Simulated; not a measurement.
Method: DFT PBE, scalar-relativistic, plane waves, PAW. All cells share a 420 eV cutoff and Γ-centred k meshes spaced at most about 0.3 Å⁻¹ (2π included). No spin polarisation.

Each guess is relaxed in cell and atoms at zero pressure, on a coarse mesh first where it starts far from rest and then on a converged one. The steps can't lower the symmetry of the start, but it can rise. Energies are static (0 K, no zero-point motion).

Two unrelaxed guesses for Sn3GeO8:

A.

```
CELL_PARAMETERS angstrom
5.07586 0.00000 0.00000
0.00000 6.16471 0.00000
0.00000 0.00000 5.62467
ATOMIC_POSITIONS crystal
Sn 0.00000 0.83455 0.50000
Sn 0.50000 0.33455 0.50000
Sn 0.00000 0.16545 0.00000
Ge 0.50000 0.66545 0.00000
O 0.73031 0.60712 0.32860
O 0.23031 0.89288 0.17140
O 0.76969 0.89288 0.82860
O 0.26969 0.60712 0.67140
O 0.73031 0.39288 0.82860
O 0.23031 0.10712 0.67140
O 0.76969 0.10712 0.32860
O 0.26969 0.39288 0.17140
```

B.

```
CELL_PARAMETERS angstrom
3.58873 -3.58873 0.00000
3.58873 3.58873 0.00000
0.00000 0.00000 6.83292
ATOMIC_POSITIONS crystal
Sn 0.50000 0.50000 0.50000
Sn 0.00000 0.00000 0.75000
Sn 0.00000 0.00000 0.25000
Ge 0.50000 0.50000 0.00000
O 0.19403 0.19403 0.00000
O 0.19403 0.19403 0.50000
O 0.80597 0.80597 0.00000
O 0.80597 0.80597 0.50000
O 0.69403 0.30597 0.75000
O 0.69403 0.30597 0.25000
O 0.30597 0.69403 0.75000
O 0.30597 0.69403 0.25000
```

Task: Do they relax into the same structure? If not, which is lower?

Result: No. B ends lower, by 16 meV/atom. A: P2 at 14.7 Å³/atom → P2 at 11.6 Å³/atom; B: Cmmm at 14.7 Å³/atom → Cmmm at 11.8 Å³/atom. Counting O atoms around Ge and Sn (those within 1.25 times the shortest such distance or 1.15 times the sum of covalent radii, 1.27 where that leaves under three), the end of A and the end of B both have Sn 6, Ge 6. End of A. Conventional cell: a = 4.693 Å, b = 5.720 Å, c = 5.190 Å, β = 91.3°. Around Sn on its first site lie 6 O at 2.06–2.12 Å; Ge is surrounded by 6 O at 1.91–2.00 Å; O on its first site has 1 Ge at 1.94 Å and 2 Sn at 2.06–2.10 Å; 5 more sites not described. End of B. Conventional cell: a = 6.692 Å, b = 6.721 Å, c = 6.319 Å. Around Sn on a site of symmetry mmm lie 6 O at 2.06–2.10 Å; around Ge lie 6 O at 1.94–1.96 Å; around O on a site of symmetry 2mm lie 1 Ge at 1.96 Å and 2 Sn at 2.07 Å; 3 more sites not described.

Cells without such a test can be saddle points. Shaken at random and relaxed again, the end of A came back.
